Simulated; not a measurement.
Level of theory: DFT PBE, scalar-relativistic, plane waves, PAW. Settings: cutoff 420 eV, Γ-centred meshes spaced at most about 0.3 Å⁻¹, and about 0.25 Å⁻¹ or finer for metals (2π included), Gaussian smearing. No spin polarisation.

All energies are static (0 K, no zero-point motion).

Two forms of Be3Cl were relaxed alike.

A.

```
Be Cl
1.0
     3.78225    0.00000    0.00000
    -1.89112    3.27552    0.00000
     0.00000    0.00000    8.90560
Be Cl
6 2
Direct
  0.33487 0.00000 0.25000
  0.33487 0.33487 0.75000
  0.00000 0.33487 0.25000
  0.66512 0.00000 0.75000
  0.66512 0.66512 0.25000
  0.00000 0.66512 0.75000
  0.00000 0.00000 0.00000
  0.00000 0.00000 0.50000
```

B.

```
Be Cl
1.0
     1.85424    1.07055    4.92444
    -1.85424    1.07055    4.92444
     0.00000   -2.14110    4.92444
Be Cl
3 1
Direct
  0.63991 0.63991 0.63991
  0.36009 0.36009 0.36009
  0.00000 0.00000 0.00000
  0.50000 0.50000 0.50000
```

Problem. Which is lower in energy, and by how much?

Solution. B is lower, by 127 meV/atom. A has space group P6_3/mcm (No. 193), 13.8 Å³/atom and no gap on its mesh; B has space group R-3m (No. 166), 14.7 Å³/atom and no gap. Counting Be atoms around Cl (those within 1.25 times the shortest such distance or 1.15 times the sum of covalent radii; the shortest distance is added where it is long for a bond), A has Cl 6 from 2.6 Å and B has Cl 2. The lower one is the more open, so pressure narrows the difference. Even the lower one lies +0.05 eV/atom against the reference forms of the elements (uncorrected), a margin that errors in the energy of the gaseous reference can exceed. Both come from invented guesses. The lowest form computed isn't among them: it has space group P2_1/m (No. 11), 16.7 Å³/atom and lies 159 meV/atom below the best shown.

In R-3m an odd number of electrons in the primitive cell allows no gap without spin; a larger cell or a magnetic state could open one. Cells relaxed within their symmetry can be saddle points. Some types were kept out of the candidates beforehand, so the set may lack a known form.
